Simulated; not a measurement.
Structure: CaF2 as a 1T monolayer, at its r2SCAN minimum. The sheet's in-plane cell has a = 3.580 Å, b = 3.580 Å (γ = 120.0°), and its outermost atoms lie 1.88 Å apart along the normal. Ca has 6 F at 2.27 Å; F has 3 Ca at 2.27 Å.

```
Ca F
1.0
     3.58008    0.00000    0.00000
    -1.79004    3.10044    0.00000
     0.00000    0.00000   28.89174
Ca F
1 2
Cartesian
  0.0000 0.0000 9.0000
  0.0000 2.0670 9.9416
  1.7900 1.0335 8.0584
```
The sheet repeats along a and b alone.

4 runs of the program on this cell differ in the functional (and in the settings that go with it). Levels are in eV from each run's valence top; v1 is the last filled band, c1 the first empty one.

Run A, mean stress -2.2 N/m (compression positive):

| point | v5 | v3 | v1 | c1 | c2 | c3 |
| --- | --- | --- | --- | --- | --- | --- |
| Γ | -1.41 | -0.21 | -0.17 | 7.14 | 8.39 | 9.28 |
| M | -0.91 | -0.63 | -0.14 | 8.59 | 9.00 | 10.31 |
| K | -1.13 | -0.30 | -0.28 | 9.00 | 9.23 | 9.23 |
| (0.177, 0.188, 0) | -1.22 | -0.44 | 0.00 | 8.56 | 8.76 | 9.69 |

Run B, mean stress +0.3 N/m (compression positive):

| point | v5 | v3 | v1 | c1 | c2 | c3 |
| --- | --- | --- | --- | --- | --- | --- |
| Γ | -1.40 | -0.20 | -0.16 | 9.83 | 10.54 | 11.06 |
| M | -0.93 | -0.65 | -0.14 | 12.01 | 12.27 | 13.90 |
| K | -1.13 | -0.29 | -0.28 | 12.34 | 12.69 | 12.69 |
| (0.177, 0.188, 0) | -1.22 | -0.44 | 0.00 | 11.40 | 11.83 | 12.45 |

Run C, mean stress +0.3 N/m (compression positive):

| point | v5 | v3 | v1 | c1 | c2 | c3 |
| --- | --- | --- | --- | --- | --- | --- |
| Γ | -1.39 | -0.20 | -0.16 | 9.09 | 9.91 | 10.60 |
| M | -0.93 | -0.65 | -0.14 | 11.21 | 11.47 | 13.12 |
| K | -1.12 | -0.29 | -0.28 | 11.54 | 11.89 | 11.89 |
| (0.177, 0.188, 0) | -1.21 | -0.44 | 0.00 | 10.65 | 11.10 | 11.76 |

Run D, mean stress 0.0 N/m (compression positive):

| point | v5 | v3 | v1 | c1 | c2 | c3 |
| --- | --- | --- | --- | --- | --- | --- |
| Γ | -1.35 | -0.19 | -0.16 | 8.08 | 9.03 | 9.56 |
| M | -0.89 | -0.62 | -0.13 | 9.54 | 9.94 | 11.23 |
| K | -1.08 | -0.28 | -0.27 | 9.95 | 10.18 | 10.18 |
| (0.177, 0.188, 0) | -1.17 | -0.42 | 0.00 | 9.49 | 9.70 | 10.55 |

**Question.** Match the runs to LDA, r2SCAN, HSE06, PBE0.

**Answer.** A is LDA, B is PBE0, C is HSE06, D is r2SCAN. In order of the gap: LDA 7.14, r2SCAN 8.08, HSE06 9.09, PBE0 9.83 eV. The stress vanishes for r2SCAN, which relaxed the cell.

No spin polarisation. The prototype was imposed, so other structures may be more stable.

The stress of a hybrid is loosely converged in these runs.

Where an edge lies off the special points, it is a point of the mesh or the k point where a search put PBE's edge or least direct gap, reused for the other functionals, whose own edges may lie a little apart.

Coordinates of k points refer to the reciprocal vectors of the primitive cell of the runs.

The meshes of the hybrids are coarse, so their gaps aren't converged to the digits shown.

Wall-clock times with 3 atoms in the input: LDA single point, 3.2 s on 2 threads; PBE band structure, 4.2 s on 2 threads; r2SCAN single point, 8.7 s on 2 threads; r2SCAN relaxation, 35 s on one NVIDIA H100 GPU, with 2 threads; HSE06 single point, 57 s on one NVIDIA H100 GPU, with 2 threads; PBE0 single point, 59 s on one NVIDIA H100 GPU, with 2 threads; PBE relaxation, 73 s on one NVIDIA H100 GPU, with 2 threads. They ran on 2 threads of AMD EPYC 7R13 (Zen 3), plus one NVIDIA H100 GPU for 4 of the runs. This isn't a like-for-like benchmark. The hosts were shared with other jobs. The program was a development build.
